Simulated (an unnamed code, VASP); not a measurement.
# Cu3Hg in two plane-wave programs, part 2 of 2

One calculation is typed for both programs; each brings its own data sets. How far apart do they land? The cell is generated by rule, not measured, and may not be a known phase. The cell is taken from a series of runs on this material, whose earlier steps may have relaxed, scaled, displaced or heated it; both programs get it as it stands.

VASP 6.6.1 and the unnamed code.

So far: The structure; VASP: relaxation of cell and atoms, PBE with D3(BJ).

The structure was built from a prototype and need not be the compound's stable phase.

### 3. The unnamed code: relaxation of cell and atoms, PBE with D3(BJ)

Level of this step: the unnamed code beside VASP: Kohn-Sham DFT, plane waves, PBE with D3(BJ) (unnamed code).

The unnamed code runs on its default PAW (the set named soft_2) files.

The same cell, functional, mesh and smearing now go to the unnamed code, which takes its cutoff from its data sets.

Input file input.yaml:

```yaml
crystal:
  lattice:
    - [0.0, -3.009930578, -3.009930578]
    - [0.0, 3.009930578, -3.009930578]
    - [6.0198611561, 0.0, 0.0]
  atoms:
    - { symbol: Cu, position: [-0.0516834152, 0.5, 0.75] }
    - { symbol: Cu, position: [0.5516834152, 0.0, 0.25] }
    - { symbol: Cu, position: [-0.0516834152, 0.5, 0.25] }
    - { symbol: Cu, position: [0.5516834152, 0.0, 0.75] }
    - { symbol: Cu, position: [0.4684857518, 0.5, 0.0] }
    - { symbol: Cu, position: [0.0315142482, 0.0, 0.5] }
    - { symbol: Hg, position: [0.0501423764, 0.0, 0.0] }
    - { symbol: Hg, position: [0.4498576236, 0.5, 0.5] }
kpoints:
  mp_grid: { grid: [8, 8, 6] }
hamiltonian:
  xc: pbe
  dispersion: d3bj
scf:
  occupations: { method: methfessel_paxton, width: 0.2 }
output:
  forces: true
  stress: true
  eigenvalues: true
  write_density: true
  write_potential: true
  elf: true
  volumetric_format: npy
relax:
  adjacent_minimum: "off"
  f_tol: 0.002
  max_steps: 120
  cell: { stress_tol: 0.03 }
```

Launch:

```console
> dft run input.yaml --threads 8 --pin off --max-ram 14336MiB --backend cpu --events-out ev --progress --plain --runs-dir out
```

Numbers of over 12 decimals in the logs are rounded to 6 here.

The program printed:

```text
Engine: dft, aarch64-unknown-linux-gnu
Pseudopotentials: kind: paw
Pseudopotential: Cu, paw, valence charge 19, recommended cutoff 420 eV (normal), Cu.paw
Pseudopotential: Hg, paw, valence charge 20, recommended cutoff 420 eV (normal), Hg.paw
Functional definition: PBE
  parameter kappa = 0.804
  parameter beta = 0.066725
  exchange = pbe_x(kappa = kappa, mu = beta*pi^2/3)
  correlation = pbe_c(beta = beta)
Crystal: 8 atoms, lattice volume = 109.076 Å³
Basis set: ecut = 420 eV, 2157 PW (Γ), exchange–correlation on 60×60×90 points (8 copies of the dense FFT grid, shifted against one another)
Bands: 93, of which v1, the nominal top of the filled ones, is band 77 counted from 1 (76 counted from 0)
Symmetry: 8 space group operations
Space group: Pmmn (ITA 59), of the structure as read, at distance tolerance 4.8e-5 Å
k-points: 100 of 384
Non-local potential: Cu, projectors of the file, l = 0: 3, l = 1: 2, l = 2: 3, l = 3: 1
Non-local potential: Hg, projectors of the file, l = 0: 3, l = 1: 2, l = 2: 2, l = 3: 1
PAW form: soft (Blöchl's): semilocal exchange-correlation on the pseudo side does not see the compensation charge
PAW one-centre angular grid: Cu, 590 points (default); XC on 64 Gauss nodes
PAW one-centre angular grid: Hg, 590 points (default); XC on 64 Gauss nodes
Initial density: superposition of atomic densities (neutral atoms: chi_scale 0, normalization atom), corrected by the library's trained network
Initial wavefunctions: pseudopotential atomic-orbital guess
Functional: x = pbe(κ = 0.804, μ = 0.219515), c = pbe(β = 0.066725)
SCF iter   1: F=—  HF=-67381.140704 eV  |F-HF|=—  |Δ(HF+E_count)|=         —  Δρ=1.78e-3  dr2=2.35e-3  ethr=1.77e-3  ⟨swp⟩=5.1  Hψ=28833  notcnv=0  defer=136
preconditioner: auto → Kerker (q_TF=auto, 2.890 Å⁻¹)  [metal: Δε(μ)=0.025 eV  Ē_g=10.913 eV  σ=0.200 eV  W_gap=0.10  n_scr=36 (ndim 8)  ℏωp=33.7 eV  f_vac=0.000  D(μ)=2.24/eV (n_scr^D=14)]
SCF iter   2: F=—  HF=-67381.142651 eV  |F-HF|=—  |Δ(HF+E_count)|=   1.95e-3  S|Δr|=    0.00e0  Δρ=8.94e-4  dr2=5.67e-4  ethr=1.53e-6  ⟨swp⟩=2.2  Hψ=16871  notcnv=0  defer=138
SCF iter   3: F=—  HF=-67381.142798 eV  |F-HF|=—  |Δ(HF+E_count)|=   1.48e-4  S|Δr|=    0.00e0  Δρ=3.81e-4  dr2=1.22e-4  ethr=3.68e-7  ⟨swp⟩=2.1  Hψ=13101  notcnv=0  defer=138
SCF iter   4: F=—  HF=-67381.142795 eV  |F-HF|=—  |Δ(HF+E_count)|=   3.17e-6  S|Δr|=    0.00e0  Δρ=1.02e-4  dr2=1.50e-5  ethr=7.93e-8  ⟨swp⟩=2.0  Hψ=11642  notcnv=0  defer=138
SCF iter   5: F=—  HF=-67381.142798 eV  |F-HF|=—  |Δ(HF+E_count)|=   3.05e-6  S|Δr|=    0.00e0  Δρ=3.38e-5  dr2=2.03e-6  ethr=9.74e-9  ⟨swp⟩=2.1  Hψ=12488  notcnv=0  defer=138
SCF iter   6: F=—  HF=-67381.142798 eV  |F-HF|=—  |Δ(HF+E_count)|=   3.52e-7  S|Δr|=    0.00e0  Δρ=2.51e-5  dr2=4.05e-7  ethr=1.32e-9  ⟨swp⟩=2.0  Hψ=12528  notcnv=0  defer=138
SCF iter   7: F=—  HF=-67381.142798 eV  |F-HF|=—  |Δ(HF+E_count)|=   5.75e-9  S|Δr|=    0.00e0  Δρ=1.12e-5  dr2=9.12e-8  ethr=6.49e-11  ⟨swp⟩=12.7  Hψ=68819  notcnv=0
SCF iter   8: F=-67381.142798 eV  HF=-67381.142798 eV  |F-HF|=1.22e-8  |Δ(HF+E_count)|=   4.08e-8  S|Δr|=    0.00e0  Δρ=4.19e-6  dr2=1.26e-8  ethr=5.92e-11  ⟨swp⟩=7.1  Hψ=53174  notcnv=0
SCF 1 converged in 8 iterations: F = -67381.142798 eV  dr2 = 1.26e-8
  greatest PAW one-centre occupation: 1.000 electrons in one spin orbital (limit 2), on the Hg atom at site 7 (counted from 0), in its partial waves of l = 0
relax step   1: F+E_penalty+E_count = -67381.14279764 eV  Δ(F+E_penalty+E_count) = +0.000e0 eV  max|allowed force component| = 8.166e-2 eV/Å  Δτ_max = 0.0000 Å  P = +0.263 GPa  Ω = 109.076 Å³  (8 SCF iters, dr2 threshold 1.00e-7 eV, accepted)
[...]
relax step  13: F+E_penalty+E_count = -67381.42913279 eV  Δ(F+E_penalty+E_count) = -3.401e-6 eV  max|allowed force component| = 2.518e-4 eV/Å  Δτ_max = 0.0011 Å  P = +0.001 GPa  Ω = 108.505 Å³  energy of the carried Pulay correction = -7.638e-5 eV  (6 SCF iters, dr2 threshold 1.17e-8 eV, accepted)
[...]
relax step  14: F+E_penalty+E_count = -67381.42921476 eV  Δ(F+E_penalty+E_count) = -8.198e-5 eV  max|allowed force component| = 2.436e-4 eV/Å  Δτ_max = 0.0000 Å  P = -0.000 GPa  Ω = 108.505 Å³  stress off target by 1.87e-3 GPa  SCF on the basis re-selected at this cell (its energy is not comparable with the rows above)  (5 SCF iters)
basis re-selected at this cell: Δ(F+E_penalty+E_count) = -8.198e-5 eV, ΔP = -0.001 GPa vs the last step (what re-selecting the basis moved, of the pressure what is left beyond the Pulay correction that the steps carried, after the strain that the cell walked since its last selection, with what the two solves' SCF thresholds leave and, on support functions, any second-order correction that the steps lacked; it is no m [...]
SCF converged after 5 iterations
Stability not checked: this state was not tested for a lower state beside it, because cold or Methfessel-Paxton smearing, or corrected tetrahedra, fill the levels in a way that the test cannot read (fill_not_monotonic; see scf.lower_state_search)
Free energy (F): -67381.429215 eV
Harris-Foulkes:  -67381.429215 eV  (|F-HF|=0.00e0)
Internal energy: -67381.429113 eV  (E = F + TS)
E sigma→0 (E₀):  -67381.429189 eV
Entropy (-TS):   -0.000101 eV (-0.013 meV/atom)
Fermi energy:    18.018285 eV
--- Per-component energies (eV) ---
  E_band       = -2705.224187
  E_kinetic    = 3011.237604
  E_local      = -29052.629156  (includes V_loc(G=0)·N_el)
  E_nonlocal   = 2497.841586
  E_hartree    = 12838.359207
  E_xc         = -980.047582
  E_vxc        = -1220.852671  (∫ρ·V_xc dr)
  E_paw        = -29878.766077  (= ΣΔE_a)
  E_vpaw       = -3617.543593  (= ΣTr[D̂ρ^β])
  E_aug_tail   = 0.003285  (compensation charges beyond the density's cutoff)
  E_ewald      = -25812.912408
  E_disp       = -4.515572  (pairwise vdW)
  E_smearing   = -0.000101  (= −TS)
  E_closure    = -0.000000  (closes the sum)
  Σ components = -67381.429215   (vs F -67381.429215, Δ=0.00e0)
--- Forces (eV/Å), atoms counted from 1 ---
  atom   1  Cu     0.00006518     0.00007794     0.00007794
  atom   2  Cu     0.00006518    -0.00007794    -0.00007794
  atom   3  Cu    -0.00006518     0.00007794     0.00007794
  atom   4  Cu    -0.00006518    -0.00007794    -0.00007794
  atom   5  Cu     0.00000000    -0.00007366    -0.00007366
  atom   6  Cu    -0.00000000     0.00007366     0.00007366
  atom   7  Hg    -0.00000000     0.00024359     0.00024359
  atom   8  Hg     0.00000000    -0.00024359    -0.00024359
  max |Σ_I F_I| component: 7.37e-18 eV/Å
--- Stress (GPa, compression-positive) ---
        0.001871      -0.000000      -0.000000
       -0.000000      -0.001086       0.000042
       -0.000000       0.000042      -0.001086
  P = ⅓ Tr σ = -0.0001 GPa (-0.001 kbar)
--- Band table (eV; the first three rows and the last of 100) ---
  k-point 0: bands = [... 73 lower, 16.3551, 16.7401, 17.1195, 17.2221, 18.3426, 20.5600, 22.2691, 22.7723, ... 12 higher]
  k-point 1: bands = [... 73 lower, 16.1832, 17.0451, 17.4327, 18.1358, 18.5731, 20.5201, 20.9414, 21.6652, ... 12 higher]
  k-point 2: bands = [... 73 lower, 15.9844, 18.0045, 18.1269, 18.6351, 19.7908, 19.8284, 20.3264, 20.8688, ... 12 higher]
  k-point 99: bands = [... 73 lower, 16.2322, 16.3655, 16.3655, 16.3879, 16.3879, 16.5915, 16.5915, 26.1822, ... 12 higher]
--- Relaxed structure (12 steps of the walk, 10 accepted, 2 SCFs on fresh bases) ---
  F+E_penalty+E_count = -67381.42921476 eV   max|allowed force component| = 2.436e-4 eV/Å   (the final SCF, on the basis selected at the relaxed cell)
  cell:  # Å, volume = 108.5050 Å³
    - [0, -3.314859, -3.314859]
    - [0, 3.077104, -3.077104]
    - [5.318787, 0.0, 0]
  atoms:
    - { symbol: Cu, position: [-0.095537, 0.5, 0.748643] }
    - { symbol: Cu, position: [0.595537, 0.0, 0.248643] }
    - { symbol: Cu, position: [-0.095537, 0.5, 0.251357] }
    - { symbol: Cu, position: [0.595537, 0.0, 0.751357] }
    - { symbol: Cu, position: [0.444752, 0.500000, 0] }
    - { symbol: Cu, position: [0.055248, 0.0, 0.5] }
    - { symbol: Hg, position: [0.097157, 0.0, 0] }
    - { symbol: Hg, position: [0.402843, 0.5, 0.5] }
```

Elapsed: 2.4 min, on 8 threads of Arm Neoverse V2, shared host; peak memory 1.2 GiB.

### 4. Comparison

Known differences besides the potentials themselves: the data sets hold 154 valence electrons in the unnamed code (on its default PAW (the set named soft_2) files) and 90 in VASP; the cutoff is 420 eV in the unnamed code and 600 eV in VASP; the unnamed code adds a Pulay correction to the stress that steers its cell, VASP none. Total energies have different zeros and are not compared.

The two programs side by side:

```csv
quantity,unnamed code,VASP,difference
volume (Å³),108.50,109.28,-0.71 %
"edge a after relaxation, in the typed setting (Å)",4.688,4.700,-0.26 %
"edge b after relaxation, in the typed setting (Å)",4.352,4.359,-0.18 %
"edge c after relaxation, in the typed setting (Å)",5.319,5.334,-0.28 %
```

### 5. What came out

```
difference in volume (relaxation of cell and atoms, PBE with D3(BJ)) : -0.71 %
```

In words: The difference in volume is -0.71 % (relaxation of cell and atoms, PBE with D3(BJ)), within the 1.2 % picked in this series as the mark of a large difference, as far as the stopping tolerances let one tell. The data sets hold unlike numbers of valence electrons (154 in the unnamed code and 90 in VASP), so part of the differences may come from the potentials. Such differences can come from data sets, numerical settings and the points named under the comparisons, not from the functional's error against experiment.

[Lines on the potential files, build, host, timing and source positions are cut from VASP's logs without a mark.]

[Logs are printed without paths, hosts, clocks, repeated set-up lines and the standing remarks that a program may print on its own settings, such as how far it seeks lower states.]

[Hosts, paths, dates, database ids (printed as entryN), source tags and the programs' standing remarks are cut or masked in the printed files.]

[VASP runs that did not converge can be left out without a line of their own.]
